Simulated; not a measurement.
Method: DFT PBE, scalar-relativistic, plane waves, PAW. All cells share a 420 eV cutoff and Γ-centred k meshes spaced at most about 0.3 Å⁻¹ (2π included). No spin polarisation in the final relaxations.

All energies are static (0 K, no zero-point motion).

Two forms of SnPbSe2 were relaxed alike.

A.

Space group Amm2 (No. 38). a = 4.387 Å, b = 4.319 Å, c = 12.180 Å, α = 90.00°, β = 90.00°, γ = 90.00°
```json
{"atom": "Sn", "site": "2b", "symmetry": "mm2", "x": "0.5000", "y": "0.5000", "z": "0.1334"}
{"atom": "Pb", "site": "2a", "symmetry": "mm2", "x": "0.0000", "y": "0.0000", "z": "0.3736"}
{"atom": "Se", "site": "2a", "symmetry": "mm2", "x": "0.0000", "y": "0.0000", "z": "0.1375"}
{"atom": "Se", "site": "2b", "symmetry": "mm2", "x": "0.5000", "y": "0.5000", "z": "0.3556"}
```

B.

Space group Pm (No. 6). a = 4.381 Å, b = 4.336 Å, c = 6.193 Å, α = 90.00°, β = 90.56°, γ = 90.00°
| atom | site | symmetry | x | y | z |
| --- | --- | --- | --- | --- | --- |
| Sn | 1b | m | 0.4760 | 0.5000 | 0.5166 |
| Pb | 1a | m | 0.9931 | 0.0000 | 0.0075 |
| Se | 1a | m | 0.0280 | 0.0000 | 0.4974 |
| Se | 1b | m | 0.5030 | 0.5000 | 0.9784 |

Question: Which is lower in energy, and by how much?

Answer: B is lower, by 27 meV/atom. A has space group Amm2 (No. 38), 28.9 Å³/atom and a gap of 0.52 eV on its mesh; B has Sn and Pb ordered on rock salt sites, space group Pm (No. 6), 29.4 Å³/atom and a gap of 0.19 eV. Counting Se atoms around Pb and Sn (those within 1.25 times the shortest such distance or 1.15 times the sum of covalent radii; a plus sign parts nearer from farther groups), A has Sn 1+4, Pb 5 and B has Sn 3+3, Pb 6. Both come from invented guesses.

No dispersion correction is applied, so the spacing and binding between layers, chains or molecules are poorly described (Amm2), and this can change margins and order among such cells. Spin–orbit coupling, which can matter for Pb, is left out. Kohn–Sham gaps at this level usually fall short of measured ones. The missing spin–orbit coupling can work the other way here. Cells relaxed within their symmetry can be saddle points.

Run times: of two of the runs behind this (PBE cell relaxation; inputs of 4 atoms), the shorter needed 3 min of wall time and the longer 4.2 min, on one thread of Intel Xeon Platinum 8259CL (Skylake/Cascade Lake). Launch command: `dft run input.yaml --threads 1 --pin off --max-ram 2560MiB --backend cpu --events-out ev --progress --plain --runs-dir out`. The hosts were shared, and the program was a development build.
